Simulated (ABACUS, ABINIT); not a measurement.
Given: the input of a run of ABACUS 3.10.1 on PtSe. Atoms were shifted at random by some hundredths of an Å from the given cell, which wasn't relaxed again for these runs. The cell comes from a database or a generator and needn't be the stable form of this composition.

Contents of INPUT:

```
INPUT_PARAMETERS
suffix              PtSe
calculation         scf
basis_type          pw
pseudo_dir          ./
symmetry            1
dft_functional      pbe
ecutwfc             87
pseudo_rcut         7
nspin               1
nbands              21
ks_solver           dav
smearing_method     fd
smearing_sigma      0.00367493
scf_thr             1e-08
scf_nmax            100
mixing_type         broyden
mixing_beta         0.7
cal_force           1
cal_stress          1
out_chg             1
out_pot             2
out_elf             1
```

Contents of STRU:

```
ATOMIC_SPECIES
Pt 195.0840 Pt.upf
Se 78.9710 Se.upf

LATTICE_CONSTANT
1.8897261246

LATTICE_VECTORS
0.0000000000 3.0374472300 3.0374472300
3.0374472300 0.0000000000 3.0374472300
3.0374472300 3.0374472300 0.0000000000

ATOMIC_POSITIONS
Direct

Pt
0.0
1
0.0024480000 -0.0003100000 0.0014500000 1 1 1

Se
0.0
1
0.2427380000 0.2420910000 0.2658690000 1 1 1
```

Contents of KPT:

```
K_POINTS
0
Gamma
8 8 8 0 0 0
```

Potentials or basis: PseudoDojo NC SR 0.4.1 PBE standard, plane waves.

Launch:

```sh
$ OMP_NUM_THREADS=1 mpirun -np 4 abacus > log
```

Set up the same calculation for ABINIT 10.8.3 (patched build). Potentials or basis there: JTH PAW PBE v2.0, cutoff 435 eV.

As run (cutoffs and basis follow the program's own potentials, and thresholds, step limits or extra output files can differ):

Contents of run.abi:

```
# Pseudopotentials
pp_dirpath "./"
pseudos "Pt.GGA_PBE-JTH.xml, Se.GGA_PBE-JTH.xml"

# Structure
acell 8.1175057791 8.1175057791 8.1175057791
rprim
     0.0000000000     0.7071067812     0.7071067812
     0.7071067812     0.0000000000     0.7071067812
     0.7071067812     0.7071067812     0.0000000000
ntypat 2
znucl 78 34
natom 2
typat 1 2
xcart
     0.0034626898     0.0118399693     0.0064940622
     1.5429016950     1.5448669233     1.4726425031 Angstrom
chkprim 0
chksymtnons 0
tolsym 1.0e-6

# Plane-wave basis
ecut 435.382180 eV
pawecutdg 32.0
pawxcdev 0

# k points
kptopt 1
ngkpt 8 8 8
nshiftk 1
shiftk 0.0 0.0 0.0

# Exchange and correlation
ixc 11

# Bands and occupations
nband 12
occopt 3
tsmear 0.05 eV

# SCF cycle
nstep 100
tolvrs 1.0e-9

# Output
iomode 3
prtwf 0
prtden 0
prteig 0
prtebands 0
```

Potentials or basis: JTH PAW PBE v2.0.

Run with:

```bash
$ abinit run.abi > log 2>&1
```

Both were run:

|  | ABACUS | ABINIT |
| --- | --- | --- |
| Pressure | -11.1 GPa | -10.9 GPa |
| Largest force | 0.110 eV/Å | 0.120 eV/Å |
| Energy over the undisturbed cell | 1.4 meV/atom | 1.7 meV/atom |

The potentials hold 34 and 16 valence electrons a cell.

The cell lies far from this level's equilibrium.

Pressure is positive in compression.

Wall times with 2 atoms in the input: PBE single point in ABINIT, 2.2 min on one thread of Arm Neoverse V2. The hosts were shared, so the times are rough.
